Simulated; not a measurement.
# fluorite-structured LaTe2

Level of theory: DFT, PBEsol, scalar-relativistic, no spin polarisation; plane waves to 420 eV with PAW datasets, 8×8×8 k-mesh, Gaussian smearing of 0.05 eV. The datasets are the program's generated set soft_2.

```cif
data_structure
_symmetry_space_group_name_H-M 'P 1'
_symmetry_Int_Tables_number 1
_cell_length_a 5.3292
_cell_length_b 5.3292
_cell_length_c 5.3292
_cell_angle_alpha 60.000
_cell_angle_beta 60.000
_cell_angle_gamma 60.000
_cell_volume 107.02
loop_
_atom_site_label
_atom_site_type_symbol
_atom_site_fract_x
_atom_site_fract_y
_atom_site_fract_z
_atom_site_occupancy
La1 La 0.00000 0.00000 0.00000 1
Te1 Te 0.25000 0.25000 0.25000 1
Te2 Te 0.75000 0.75000 0.75000 1
```

This is a trial structure; measured cells of the compound in the Crystallography Open Database are in space groups Pc, P4/nmm.

The cell above was scaled in volume, its shape and atoms being fixed by the lattice's symmetry. Energies are counted from the cell above.

Cell and atoms are those of this level's equilibrium.

| V (Å³/atom) | ΔE (meV/atom) | P (GPa) |
| --- | --- | --- |
| 34.25 | 8.6 | 2.0 |
| 34.96 | 2.1 | 1.0 |
| 35.67 | 0.0 | 0.0 |
| 36.39 | 2.0 | -0.9 |
| 37.10 | ? | ? |

Problem. Fill in the withheld row.

Solution. ΔE (meV/atom): 7.7, P (GPa): -1.7.

Problem. What do the points give for the equilibrium volume, the bulk modulus and its pressure derivative (third-order Birch–Murnaghan)?

Solution. V0 = 35.67 Å³/atom, B0 = 46 GPa, B0′ = 4.1.

B0·V0 = 45.7 GPa × 35.67 Å³ = 10.18 eV/atom sets the scale: near the minimum ΔE ≈ ½ B0 V0 x², with x = V/V0 − 1, and a pressure of 0.5 GPa squeezes the volume by about 1 %. At the ends of the curve: x = −4.0 % predicts 8.1 meV/atom and the run gives 8.6; x = +4.0 % predicts 8.2 meV/atom and the run gives 7.7. The lopsidedness is anharmonic: atoms resist being pushed together more than being pulled apart.

For elements this heavy, spin–orbit coupling would shift levels and gaps; it isn't included here. The cell is a metal with an odd number of electrons, and spin polarisation wasn't tried.

Cost: 5 of the runs behind this (PBEsol single point; inputs of 3 atoms) needed 2.5 to 8.4 s of wall time each (median 2.6 s), on 4 threads (processor not recorded). The program was a development build.
